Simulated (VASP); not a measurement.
# CsBr: polarisability of a molecule

CsBr, molecule in box, 2 atoms in the cell. BLYP; PAW potentials Br, Cs_sv (PBE set).

Vacuum between images (Å): 13; Field step (eV/Å): 0.02; Starting geometry: molecule relaxed first with the same functional.

## Input

INCAR.step1:
```
  AGGAC = 1.0
  AGGAX = 1.0
  ALDAC = 0.0
  ALDAX = 1.0
  ALGO = Normal
  DIPOL = 0.5 0.5 0.5
  EDIFF = 1E-7
  EFIELD = -0.02
  ENCUT = 330
  GGA = B5
  IDIPOL = 1
  ISMEAR = 0
  ISYM = 0
  LASPH = True
  LCHARG = False
  LDIPOL = True
  LREAL = False
  LWAVE = False
  NELM = 120
  PREC = Accurate
  SIGMA = 0.01
```

INCAR.step2, as INCAR.step1 but for:
```
- EFIELD = -0.02
+ EFIELD = 0.02
```

INCAR.step3, as INCAR.step2 but for:
```
- EFIELD = 0.02
- IDIPOL = 1
+ EFIELD = -0.02
+ IDIPOL = 2
```

INCAR.step4, as INCAR.step3 but for:
```
- EFIELD = -0.02
+ EFIELD = 0.02
```

INCAR.step5, as INCAR.step4 but for:
```
- EFIELD = 0.02
- IDIPOL = 2
+ EFIELD = -0.02
+ IDIPOL = 3
```

INCAR.step6, as INCAR.step5 but for:
```
- EFIELD = -0.02
+ EFIELD = 0.02
```

KPOINTS:
```
Automatic mesh
0
Gamma
  1 1 1
  0 0 0
```

POSCAR:
```
CsBr
1.0
   16.1300000000      0.0000000000      0.0000000000
    0.0000000000     16.1300000000      0.0000000000
    0.0000000000      0.0000000000     16.1300000000
Br Cs
1 1
Direct
    0.5000002309      0.5000002742      0.4029045354
    0.4999997691      0.4999997258      0.5970954646
```

Commands (each step's output is kept before the next begins):
```
cat potpaw_PBE.64/Br/POTCAR potpaw_PBE.64/Cs_sv/POTCAR > POTCAR
cp INCAR.step1 INCAR
mpirun -np 4 vasp_gam > vasp.out
rm WAVECAR CHG
cp INCAR.step2 INCAR
mpirun -np 4 vasp_gam > vasp.out
rm WAVECAR CHG
cp INCAR.step3 INCAR
mpirun -np 4 vasp_gam > vasp.out
rm WAVECAR CHG
cp INCAR.step4 INCAR
mpirun -np 4 vasp_gam > vasp.out
rm WAVECAR CHG
cp INCAR.step5 INCAR
mpirun -np 4 vasp_gam > vasp.out
rm WAVECAR CHG
cp INCAR.step6 INCAR
mpirun -np 4 vasp_gam > vasp.out
```

## Result

- Mean polarisability (Å³): 10.47
- Along x, y and z of the box (Å³): 8.06, 8.06, 15.30

VASP 6.6.1 took 1808 s on 4 cores (Intel Xeon Platinum 8259CL @ 2.50GHz (Skylake/Cascade Lake)), a shared host.
